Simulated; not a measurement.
**A free layer of ZrSe2**

One table from this session's results is given with a row withheld; the runs are named, their logs left out.

Program: an electronic-structure code. Level of theory: DFT PBE+D3(BJ), scalar-relativistic, plane waves, PAW. These are calculated values, not measurements.

## The system as given

Symmetry: P-3m1, No. 164, trigonal system. Conventional cell: a = 3.755 Å, b = 3.755 Å, c = 32.000 Å, α = 90.00°, β = 90.00°, γ = 120.00°. Zr (site symmetry -3m) has 6 Se at 2.69 Å as nearest neighbours. Se (site symmetry 3m) has 3 Zr at 2.69 Å as nearest neighbours.

Structure file:

```cif
data_structure
_symmetry_space_group_name_H-M 'P-3m1'
_symmetry_Int_Tables_number 164
_cell_length_a 3.7546
_cell_length_b 3.7546
_cell_length_c 32.0000
_cell_angle_alpha 90.000
_cell_angle_beta 90.000
_cell_angle_gamma 120.000
_cell_volume 390.66
loop_
_atom_site_label
_atom_site_type_symbol
_atom_site_symmetry_multiplicity
_atom_site_Wyckoff_symbol
_atom_site_fract_x
_atom_site_fract_y
_atom_site_fract_z
_atom_site_occupancy
Zr1 Zr 1 b 0.00000 0.00000 0.50000 1
Se1 Se 2 d 0.33333 0.66667 0.54981 1
```

The sheet was relaxed beforehand at this level: -15126.8718 eV a cell, gap on the mesh 0.38 eV (a mesh can miss band crossings, so it may be none).

Set-up of the first run:

input.yaml reads:

```yaml
crystal:
  lattice:
    - [3.8296506757, 0.0, 0.0]
    - [-1.9148253379, 3.2515438949, 0.0]
    - [0.0, 0.0, 32.0]
  atoms:
    - { symbol: Zr, position: [0.0, 0.0, 0.5] }
    - { symbol: Se, position: [0.3333333333, 0.6666666667, 0.5498066493] }
    - { symbol: Se, position: [0.6666666667, 0.3333333333, 0.4501933507] }
  periodic: [true, true, false]
basis:
  ecutwfc: 420
kpoints:
  mp_grid: { grid: [12, 12, 1] }
  band_path:
    path:
      - [0, 0, 0]
      - [0.5, 0, 0]
      - [0.333333333333, 0.333333333333, 0]
      - [0, 0, 0]
    npoints: 8
hamiltonian:
  xc: pbe
  dispersion: d3bj
scf:
  occupations: { method: gaussian, width: 0.02 }
output:
  forces: true
  stress: true
  eigenvalues: true
relax:
  adjacent_minimum: "off"
  f_tol: 0.01
  max_steps: 40
```

Steps of the session up to this table: +2 % Strain along x, y held; Strain along x, y held: -2 %; Strain along x, y held: +5 %.

One table of the session follows, with a row left open; its other results are not shown here.

It belongs to the step «The sheet under strain along x, y held». 

```
strain (%)  energy (meV/cell)  thickness (Å)
        -2               10.7          3.222
         0                0.0          3.188
        +2                  ?              ?
        +5               58.3          3.103
```

Q: Estimate the row for strain (%) = +2 from the others.

Worked estimate for «energy (meV/cell)». A straight line through the neighbours (0, 0.0) and (5, 58.3) gives 0.0 + (58.3 − 0.0) × (2 − 0) / (5 − 0) = 23.3; a parabola fitted to 3 rows on both sides gives 8.7.

As computed: energy (meV/cell): 9.9; thickness (Å): 3.154. In «energy (meV/cell)» the line misses by +13.4 and the parabola by -1.2.

To keep in mind: Warnings in the runs' records: stress scf threshold loose.

Wall times with 3 atoms in the input, where recorded: PBE+D3(BJ) single point (4 runs), 56 to 59 s each; PBE+D3(BJ) cell relaxation, 2.4 min; PBE+D3(BJ) relaxation (3 runs), 2.6 to 3.7 min each. They ran on one thread (processor not recorded). This isn't a like-for-like benchmark. The program was a development build.
